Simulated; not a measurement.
Here is an unrelaxed guess for Ti5WC6.

```xyz
12
Lattice="3.1966 0.0000 0.0000 -1.5983 2.7683 0.0000 0.0000 0.0000 18.7068" Properties=species:S:1:pos:R:3 pbc="T T T"
Ti    0.0000    0.0000   15.5890
Ti    0.0000    0.0000    3.1178
Ti    0.0000    0.0000    6.2356
Ti    0.0000    0.0000    9.3534
Ti    0.0000    0.0000   12.4712
W     0.0000    0.0000    0.0000
C     1.5983    0.9228   17.1479
C     1.5983    0.9228    1.5589
C     1.5983    0.9228    4.6767
C     1.5983    0.9228    7.7945
C     1.5983    0.9228   10.9123
C     1.5983    0.9228   14.0301
```

These are results of an electronic-structure code, DFT PBE, scalar-relativistic, plane waves, PAW, not measurements. Cutoff 420 eV; k points 6×6×1 on the computed 12-atom cell (Γ-centred); Gaussian smearing, width 0.10 eV; no spin polarisation.

Energies over the elements count from the elements' standard structures at the same level, with no fitted energy shifts.

**Question.** How far from equilibrium is it?

**Answer.** The pressure is -37.2 GPa (the mean over three directions, positive in compression), the largest force is 1.34 eV/Å, and the energy is +0.37 eV/atom against the elements. The shortest distance is 2.42 Å.

**Question.** Is it a good guess?

**Answer.** A rough one: relaxing gains about 0.52 eV/atom (the start's value is from the coarse mesh, so the gain is rough) in 13 ionic steps and ends at −0.15 eV/atom on the finer mesh. The symmetry stays P-6m2 (No. 187). The volume per atom shrinks by 22.2 %, from 13.8 to 10.7 Å³. The shortest distance goes from 2.42 Å (Ti–C and W–C) to 2.17 Å (Ti–C). Conventional cell: a = 3.008 Å, c = 16.451 Å. Ti on a site of symmetry 3m is surrounded by 6 C at 2.17–2.27 Å, 1 Ti at 2.72 Å and 1 W at 2.80 Å; W has 6 C at 2.19 Å and 2 Ti at 2.80 Å; around C on its first site lie 3 W at 2.19 Å and 3 Ti at 2.27 Å; 4 more sites not described.

The last run used a 12×12×4 mesh (in the run's order of axes) for its 12-atom cell and Gaussian smearing of 0.10 eV. These runs have no spin–orbit coupling, which can matter for W. The reference form of C is held partly by dispersion forces, which this level lacks. The relaxation can't lower the symmetry of the start, and the grade says only how near the guess is to its own end. Symmetry constrained the relaxation, so the result can be a saddle point. Another cell of Ti5WC6 relaxed alike, in P-3m1, lies 0.56 eV/atom lower, so this cell isn't the stable form at this level.

Wall times with 12 atoms in the input, where recorded: PBE single point (2 runs), 14 to 43 s each; PBE cell relaxation (3 runs), 2 to 6.5 min each. They ran on one thread of Intel Xeon at 2.5 GHz (Skylake/Cascade Lake). Launch command: `dft run input.yaml --threads 1 --pin off --max-ram 2560MiB --backend cpu --events-out ev --progress --plain --runs-dir out`. This isn't a like-for-like benchmark. The hosts were shared, and the program was a development build.
